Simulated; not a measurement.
# IrRu (P4/mmm) in the unnamed code: convergence with ecutfock ratio

Aim: find how far ecutfock ratio must go before the results for IrRu settle, at HSE06. This setting moves, with any that are tied to it; all else stays.

Everything below comes from runs of the unnamed code. Logs are shortened: lines on timing, memory, paths and dates and some standing lists are left out, and cuts for length are marked.

### Step 1. Starting point

Symmetry: P4/mmm, No. 123, tetragonal system. Conventional cell: a = 2.758 Å, b = 2.758 Å, c = 3.900 Å, α = 90.00°, β = 90.00°, γ = 90.00°. Ru (site symmetry 4/mmm) has 8 Ir at 2.76 Å and 4 Ru at 2.76 Å as nearest neighbours. Ir (site symmetry 4/mmm) has 8 Ru at 2.76 Å and 4 Ir at 2.76 Å as nearest neighbours.

The cell was built by a generator and needn't be a form met in nature.

### Step 2. With ecutfock ratio 1

Contents of input.yaml:

```yaml
crystal:
  lattice:
    - [2.75768628, 0.0, 0.0]
    - [0.0, 2.75768628, 0.0]
    - [0.0, 0.0, 3.89973641]
  atoms:
    - { symbol: Ru, position: [0.0, 0.0, 0.0] }
    - { symbol: Ir, position: [0.5, 0.5, 0.5] }
hamiltonian:
  xc: hse06
  pseudopotentials: { kind: paw, source: jth }
kpoints:
  mp_grid: { grid: [5, 5, 4] }
scf:
  occupations: { method: methfessel_paxton, width: 0.1 }
  exx: { ecutfock_ratio: 1 }
output:
  forces: true
  stress: true
  eigenvalues: true
```

Potentials or basis: JTH PAW.

Run with:

```sh
$ dft run input.yaml --threads 2 --pin off --max-ram 5632MiB --backend cpu --events-out ev --progress --plain --runs-dir out
```

Standard output:

```text
Warning: the checks of this Ru dataset prove no rule for summing its radial tables, as where they were carried onto another mesh than they were made on, and Gregory's rule is taken, under which a leading mesh point left out moves its sums only by what lay on the interval it spanned. That does not make them correct, and they differ from Quantum ESPRESSO's on this file; a re-export a fraction of a mesh step off can move them. hamiltonian.pseudopotentials.radial_quadrature: simpson_from_first_knot sums it by `pw.x`'s rule; on a PAW file no value gives `pw.x`'s numbers. What more to know: hamiltonian.pseudopotentials.radial_quadrature, in the input reference
Warning: the checks of this Ir dataset prove no rule for summing its radial tables, as where they were carried onto another mesh than they were made on, and Gregory's rule is taken, under which a leading mesh point left out moves its sums only by what lay on the interval it spanned. That does not make them correct, and they differ from Quantum ESPRESSO's on this file; a re-export a fraction of a mesh step off can move them. hamiltonian.pseudopotentials.radial_quadrature: simpson_from_first_knot sums it by `pw.x`'s rule; on a PAW file no value gives `pw.x`'s numbers. What more to know: hamiltonian.pseudopotentials.radial_quadrature, in the input reference
Warning: output.stress: scf.convergence.dr2_threshold = 1e-7 eV (the SCF's general default) is looser than the 2e-10 eV advised for a printed stress (1e-10 eV for each atom of the cell: 2). What an SCF threshold leaves in a stress goes as its square root, and in the free energy as the threshold itself, and one threshold admits the most on a small cell: of the crystals measured, under no hybrid functional and no lock of the moments, on runs that ended without the residual-converged pass, on stresses that held no estimate of that error, the worst erred by over 100 MPa in a component at 1e-7 eV an atom and by under 5 at 1e-10. Set scf.convergence.dr2_threshold to 2e-10 eV or tighter. The threshold is an SCF's pass mark: one that does not reach it within its budget of iterations ends unconverged, or closes short of it on a stop that the run arms, and scf.convergence.dr2_threshold's page says what that costs each kind of run
Warning: output.stress: scf.exx.energy_threshold = 1e-6 eV is looser than the 2e-8 eV advised for a stress under a hybrid functional (1e-8 eV for each atom of the cell: 2). Every SCF of the exchange loop can meet its threshold on dr2 while the loop round them stops early: no threshold on dr2 bounds what that leaves in the stress. Set scf.exx.energy_threshold to 2e-8 eV or tighter. The threshold is the loop's pass mark: a loop that does not reach it within its budget of cycles ends unconverged, and scf.exx.energy_threshold's page has the law
settings of this run that can trade accuracy for cost: scf.exx.ecutfock_ratio: 1 (norm-conserving) | under the files' recommended ratio and basis.ecutrho_ratio (paw). Do not mix this run's numbers with those of runs without the same settings; the input reference describes each key
Warning: RAYON_NUM_THREADS=2 ignored (pool sized by the plan → 2); use --threads N
Engine: dft, x86_64-unknown-linux-gnu
Pseudopotentials: kind: paw
Pseudopotential: Ru, paw, valence charge 16, recommended cutoff 1800 eV (normal), Ru.paw
[... 98 lines left out ...]
--- Forces (eV/Å), atoms counted from 1 ---
  atom   1  Ru    -0.00000000     0.00000000     0.00000000
  atom   2  Ir     0.00000000    -0.00000000    -0.00000000
  max |Σ_I F_I| component: 1.47e-29 eV/Å
--- Stress (GPa, compression-positive) ---
      -28.094876      -0.000000       0.000000
       -0.000000     -28.094876      -0.000000
        0.000000      -0.000000     -24.734071
  P = ⅓ Tr σ = -26.9746 GPa (-269.746 kbar)
--- Band table (eV; the first three rows and the last of 18) ---
  k-point 0: bands = ["-55.2303", "-30.1436", "-29.9420", "-29.9420", "-23.8619", "-23.4833", "-23.4833", "12.0650", "14.7465", "15.2355", "18.7236", "18.7236", "18.8711", "21.0216", "21.1089", "23.2407", "24.3492", "24.3492", "25.0846", "31.0812"]
  k-point 1: bands = ["-55.2305", "-30.1354", "-29.9402", "-29.9402", "-23.8874", "-23.4859", "-23.4859", "12.9118", "15.2460", "15.6107", "18.2634", "19.2814", "19.2814", "20.4399", "21.3101", "22.4091", "22.9466", "23.1078", "23.1078", "31.0843"]
  k-point 2: bands = ["-55.2307", "-30.1271", "-29.9382", "-29.9382", "-23.9129", "-23.4883", "-23.4883", "14.1430", "15.9777", "16.2767", "17.3786", "19.3336", "20.1340", "20.5791", "20.5791", "21.2477", "21.2477", "21.8034", "22.4502", "31.0851"]
  k-point 17: bands = ["-55.1409", "-30.2974", "-30.2923", "-30.0547", "-23.8998", "-23.8983", "-23.8007", "16.1881", "16.8999", "17.4529", "17.6031", "17.6826", "18.1508", "20.6136", "21.2552", "23.4156", "23.7309", "28.5019", "30.1653", "31.0854"]
settings of this run that can trade accuracy for cost: scf.exx.ecutfock_ratio: 1 (norm-conserving) | under the files' recommended ratio and basis.ecutrho_ratio (paw). Do not mix this run's numbers with those of runs without the same settings; the input reference describes each key
```

It took 3.8 min on 2 threads of Intel Xeon Platinum 8259CL at 2.50GHz (Skylake/Cascade Lake), shared host; peak memory 5 GiB.

What came out:

- Free energy: -17035.8896 eV
- Pressure: -27.0 GPa
- Band gap on the k mesh: none (metal or under the smearing width)

### Step 3. With ecutfock ratio 2

Edit input.yaml of step 2 so:

```diff
@@ -15,3 +15,3 @@
   occupations: { method: methfessel_paxton, width: 0.1 }
-  exx: { ecutfock_ratio: 1 }
+  exx: { ecutfock_ratio: 2 }
 output:
```

Potentials or basis: JTH PAW.

Run with:

```sh
$ dft run input.yaml --threads 2 --pin off --max-ram 5632MiB --backend cpu --events-out ev --progress --plain --runs-dir out
```

It took 4.2 min on 2 threads of Intel Xeon Platinum 8259CL at 2.50GHz (Skylake/Cascade Lake), shared host; peak memory 4.5 GiB.

Results:

* Free energy: -17035.8896 eV
* Pressure: -27.0 GPa
* Band gap on the k mesh: none (metal or under the smearing width)

### Step 4. With ecutfock ratio 3

Edit input.yaml of step 3 so:

```diff
@@ -15,3 +15,3 @@
   occupations: { method: methfessel_paxton, width: 0.1 }
-  exx: { ecutfock_ratio: 2 }
+  exx: { ecutfock_ratio: 3 }
 output:
```

Run with:

```sh
$ dft run input.yaml --threads 2 --pin off --max-ram 5632MiB --backend cpu --events-out ev --progress --plain --runs-dir out
```

Run time: 4.7 min. Hardware: 2 threads of Intel Xeon Platinum 8259CL at 2.50GHz (Skylake/Cascade Lake), shared host; peak memory 4.7 GiB.

It converged, with:

* Free energy: -17035.8896 eV
* Pressure: -27.0 GPa
* Band gap on the k mesh: none (metal or under the smearing width)

### Step 5. With ecutfock ratio 4

Edit input.yaml of step 4 so:

```diff
@@ -15,3 +15,3 @@
   occupations: { method: methfessel_paxton, width: 0.1 }
-  exx: { ecutfock_ratio: 3 }
+  exx: { ecutfock_ratio: 4 }
 output:
```

Run with:

```sh
$ dft run input.yaml --threads 2 --pin off --max-ram 5632MiB --backend cpu --events-out ev --progress --plain --runs-dir out
```

Run time: 5.5 min. Hardware: 2 threads of Intel Xeon Platinum 8259CL at 2.50GHz (Skylake/Cascade Lake), shared host; peak memory 4.8 GiB.

Results (log left out):

```
Free energy            : -17035.8896 eV
Pressure               : -27.0 GPa
Band gap on the k mesh : none (metal or under the smearing width)
```

### Step 6. Summary

```
ecutfock ratio  energy less the tightest run, at zero smearing (meV/atom)  SCF cycles  CPU time (s)  peak memory (GiB)
             1                                                       0.00          25           430                  5
             2                                                       0.00          25           490                4.5
             3                                                       0.00          25           550                4.7
             4                                                       0.00          25           640                4.8
```

Against the tightest run, the energy stays within 1 meV/atom from 1 on. The tightest run that finished is the yardstick and may itself not be fully converged.

Caveats: all runs use coarse meshes; so large a pressure means that the cell lies far from this level's equilibrium, or that cutoff or potentials fall short; the thresholds are loose for stress.
